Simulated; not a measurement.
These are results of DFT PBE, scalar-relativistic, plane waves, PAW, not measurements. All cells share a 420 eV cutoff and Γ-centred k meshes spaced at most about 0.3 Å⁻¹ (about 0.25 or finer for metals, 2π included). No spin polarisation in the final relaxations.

All energies are static (0 K, no zero-point motion). All come from trial cells, and lower structures may exist.

Problem. These unrelaxed guesses for Be3Cd2Te are each relaxed within their symmetry. Order them by the energy at which they end, lowest first.
A.

Space group P6/mmm (No. 191). a = 6.079 Å, b = 6.079 Å, c = 3.180 Å, α = 90.00°, β = 90.00°, γ = 120.00°
```tsv
atom	site	symmetry	x	y	z
Be	3f	mmm	0.5000	0.5000	0.0000
Cd	2d	-6m2	0.6667	0.3333	0.5000
Te	1b	6/mmm	0.0000	0.0000	0.5000
```

B.

Space group I4/mmm (No. 139). a = 6.266 Å, b = 6.266 Å, c = 6.358 Å, α = 90.00°, β = 90.00°, γ = 90.00°
```
atom  site  symmetry       x       y       z
  Be    4e       4mm  0.0000  0.0000  0.7913
  Be    2a     4/mmm  0.0000  0.0000  0.0000
  Cd    4d      -4m2  0.0000  0.5000  0.2500
  Te    2b     4/mmm  0.0000  0.0000  0.5000
```

C.

Space group P4/mmm (No. 123). a = 3.788 Å, b = 3.788 Å, c = 7.100 Å, α = 90.00°, β = 90.00°, γ = 90.00°
```
atom  site  symmetry       x       y       z
  Be    1a     4/mmm  0.0000  0.0000  0.0000
  Be    1d     4/mmm  0.5000  0.5000  0.5000
  Be    1c     4/mmm  0.5000  0.5000  0.0000
  Cd    2h       4mm  0.5000  0.5000  0.2545
  Te    1b     4/mmm  0.0000  0.0000  0.5000
```

D.

Space group R-3m:H (No. 166). a = 5.279 Å, b = 5.279 Å, c = 12.647 Å, α = 90.00°, β = 90.00°, γ = 120.00°
```csv
atom,site,symmetry,x,y,z
Be,9d,.2/m,0.8333,0.1667,0.1667
Cd,6c,3m,0.3333,0.6667,0.2901
Te,3a,-3m,0.0000,0.0000,0.0000
```

Solution. D (ends in R-3m, 0 meV/atom), C (ends in P4/mmm, 0.32 eV/atom), B (ends in I4/mmm, 0.36 eV/atom), A (ends in P6/mmm, 0.38 eV/atom). Even the lowest end lies +0.30 eV/atom against the elements.

Spin–orbit coupling, which can matter for Te, is left out. Cells relaxed within their symmetry can be saddle points. Some structure types and database cells were kept out of the candidates from the start, so a known form may be missing.

Run times: 4 of the runs behind this (PBE cell relaxation; inputs of 6 atoms) took 2.9 to 4.7 min of wall time each, on one thread of Intel Xeon at 2.5 GHz (Skylake/Cascade Lake). Launch command: `dft run input.yaml --threads 1 --pin off --max-ram 2560MiB --backend cpu --events-out ev --progress --plain --runs-dir out`. The hosts were shared, and the program was a development build.
